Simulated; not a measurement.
Crystal: CuF2.

```
CELL_PARAMETERS angstrom
2.59395 -1.59014 0.00000
2.59395 1.59014 0.00000
-0.00511 0.00000 7.31602
ATOMIC_POSITIONS crystal
Cu 0.00000 0.00000 0.00000
Cu 0.00000 0.00000 0.50000
F 0.68790 0.68790 0.14445
F 0.68790 0.68790 0.64445
F 0.31210 0.31210 0.35555
F 0.31210 0.31210 0.85555
```

The cell comes from a database or a generator and needn't be the stable form of this composition.

The cell isn't the ideal one: another cell of the same crystal, with 6 atoms.

Base run:

| Property | Result |
| --- | --- |
| Program | unnamed code |
| Functional | LDA |
| Potentials or basis | built-in PAW |
| Cutoff | 420 eV |
| Density cutoff | 1680 eV |
| k mesh | 7 × 7 × 3 |
| Occupations | gaussian, width 0.05 eV |
| Spin | collinear spin, ferrimagnetic start |
| Starting moments | [0.6, -0.3, 0.0, 0.0, 0.0, 0.0] μB |
| Hubbard terms | Cu d U = 7 eV |

Its results: band gap on the k mesh 2.05 eV; pressure -4.7 GPa; net moment 0.00 μB per cell; site moments Cu +0.75, -0.75; F +0.10, -0.10 μB; largest force 1.883 eV/Å.

**Question.** The run is repeated on the same cell with these changes: functional from LDA to PBEsol; hubbard terms from Cu d U = 7 eV to Cu d U = 2 eV. What comes out?

**Answer.** Band gap on the k mesh 0.67 eV; pressure 2.4 GPa; net moment 0.00 μB per cell; site moments Cu +0.70, -0.70; F +0.12, -0.12 μB; largest force 1.715 eV/Å.

Several settings changed at once, so the effect can't be laid on one alone.

Caveats: the magnetic or orbital state may not be the lowest; odd divisions of the mesh miss points on the zone boundary, where band edges often lie, so the gap on the mesh can be too wide; the PAW data sets come from PBE, with cores solved anew for the run's functional, which leaves a small shift of forces and pressure; forces of over 1 eV/Å show positions far from the minimum, so gaps and moduli don't describe the material at rest.

A k mesh can miss the band edges.

Not every run made on this cell is shown here.

Wall times with 6 atoms in the input: PBEsol+U single point, 19 s; LDA+U single point, 53 s. They ran on 2 threads of Arm Neoverse V1. Launch command: `dft run input.yaml --threads 2 --pin off --max-ram 5632MiB --backend cpu --events-out ev --progress --plain --runs-dir out`. Each time covers all that its run computed. The hosts were shared with other jobs. The program was a development build.
